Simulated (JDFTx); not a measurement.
# MgSe under changes of volume

One of the cells (20.496 Å³/atom); the others are scaled copies at fixed shape and fractional positions:

```
Mg Se
1.0
     3.44798    0.00000    0.00000
     0.00000    3.44798    0.00000
     0.00000    0.00000    3.44798
Mg Se
1 1
Direct
  0.00000 0.00000 0.00000
  0.50000 0.50000 0.50000
```

The cell was built by a generator and needn't be a form met in nature.

| Quantity | Value |
| --- | --- |
| Program | JDFTx 1.7.0 (patched build) |
| Functional | PBE |
| Potentials or basis | PseudoDojo-SR-PBE-0.5-standard with smoothed tails |
| Cutoff | 1170 eV |
| Density cutoff | 9361 eV |
| k mesh | 8 × 8 × 8 |
| Occupations | fermi-dirac, width 0.05 eV |
| Spin | no spin polarisation |

| volume (Å³/atom) | energy over the lowest point (meV/atom) | pressure (GPa) |
| --- | --- | --- |
| 19.266 | 14.62 | 4.0 |
| 19.676 | 6.31 | 2.5 |
| 20.086 | ? | ? |
| 20.496 | 0.00 | 0.0 |
| 20.906 | 1.34 | -1.1 |
| 21.316 | 5.36 | -2.1 |
| 21.726 | 11.81 | -3.0 |

**Question.** What does the run at 20.086 Å³/atom give?

**Answer.** Energy over the lowest point 1.58 meV/atom; pressure 1.2 GPa.

Worked out: A Birch-Murnaghan fit of order 3 (a polynomial in V^(-2/3)) to the other rows has its minimum at 20.50 Å³/atom with B0 = V·E''(V) = 57 GPa and B' = 3.7. It gives 1.55 meV/atom at 20.086 Å³/atom, against the run's 1.58, and -dE/dV = 1.2 GPa, against 1.2.

Energies are extrapolated to zero smearing.

Time and hardware: 7 timed runs behind this (PBE equation of state; inputs of 2 atoms) took 79 to 85 s of wall time each (median 82 s), on one thread of Arm Neoverse V1. Launch command: `jdftx -c 1 -i MgSe.in -o MgSe.out`. The hosts were shared, so the times are rough.
